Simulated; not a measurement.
# A free layer of Ge

One table from this session's results is given with a row withheld; the runs are named, their logs left out.

Program: an electronic-structure code. Level of theory: DFT PBE+D3(BJ), scalar-relativistic, plane waves, PAW. These are calculated values, not measurements.

## The system as given

Symmetry: P-3m1, No. 164, trigonal system. The conventional cell has a = 4.073 Å, b = 4.073 Å, c = 28.000 Å, α = 90.00°, β = 90.00°, γ = 120.00°. Ge (site symmetry 3m) has 3 Ge at 2.40 Å as nearest neighbours.

Structure file:

```cif
data_structure
_symmetry_space_group_name_H-M 'P 1'
_symmetry_Int_Tables_number 1
_cell_length_a 4.0729
_cell_length_b 4.0729
_cell_length_c 28.0000
_cell_angle_alpha 90.000
_cell_angle_beta 90.000
_cell_angle_gamma 120.000
_cell_volume 402.26
loop_
_atom_site_label
_atom_site_type_symbol
_atom_site_fract_x
_atom_site_fract_y
_atom_site_fract_z
_atom_site_occupancy
Ge1 Ge 0.33333 0.66667 0.50857 1
Ge2 Ge 0.66667 0.33333 0.49143 1
```

Set-up of the first run:

The sheet is isolated along c: the input cuts the Coulomb interaction between periodic copies.

File input.yaml:

```yaml
crystal:
  lattice:
    - [4.0729350596, 0.0, 0.0]
    - [-2.0364675298, 3.5272652296, 0.0]
    - [0.0, 0.0, 28.0]
  atoms:
    - { symbol: Ge, position: [0.3333333333, 0.6666666667, 0.5085714286] }
    - { symbol: Ge, position: [0.6666666667, 0.3333333333, 0.4914285714] }
  periodic: [true, true, false]
basis:
  ecutwfc: 420
kpoints:
  mp_grid: { grid: [6, 6, 1] }
hamiltonian:
  xc: pbe
  dispersion: d3bj
scf:
  occupations: { method: gaussian, width: 0.1 }
output:
  forces: true
  stress: true
  eigenvalues: true
```

Steps of the session up to this table: A first look at the start; Full relaxation; Electronic structure of the layer; Biaxial strain: +2 %; -2 % Biaxial strain; Biaxial strain: +4 %; -4 % Biaxial strain; Biaxial strain: +7 %.

One table of the session follows, with a row left open; its other results are not shown here.

It belongs to the step «Response to biaxial strain». 

| strain (%) | energy (meV/cell) | thickness (Å) |
| --- | --- | --- |
| -4 | 99.1 | 0.773 |
| -2 | 23.5 | 0.717 |
| 0 | 0.0 | 0.684 |
| +2 | ? | ? |
| +4 | 80.2 | 0.632 |
| +7 | 222.7 | 0.623 |

Q: Estimate the row for strain (%) = +2 from the others.

Worked estimate for «energy (meV/cell)». A straight line through the neighbours (0, 0.0) and (4, 80.2) gives 0.0 + (80.2 − 0.0) × (2 − 0) / (4 − 0) = 40.1; a parabola fitted to 4 rows on both sides gives 22.9.

The run gave: energy (meV/cell): 22.5; thickness (Å): 0.660. In «energy (meV/cell)» the line misses by +17.6 and the parabola by +0.4.

Caveats from the session: Warnings in the runs' records: stress scf threshold loose.

Wall-clock times with 2 atoms in the input, where recorded: PBE+D3(BJ) relaxation (5 runs), 25 to 41 s each; PBE+D3(BJ) single point (2 runs), 9.1 to 71 s each; PBE+D3(BJ) cell relaxation, 2.1 min. They ran on one thread of Intel Xeon at 2.5 GHz (Skylake/Cascade Lake), where recorded. Launch command of the longest: `dft run input.yaml --threads 1 --pin off --max-ram 2560MiB --backend cpu --events-out ev --progress --plain --runs-dir out`. The times give a sense of scale, and aren't a controlled comparison. Some hosts were shared, and the program was a development build.
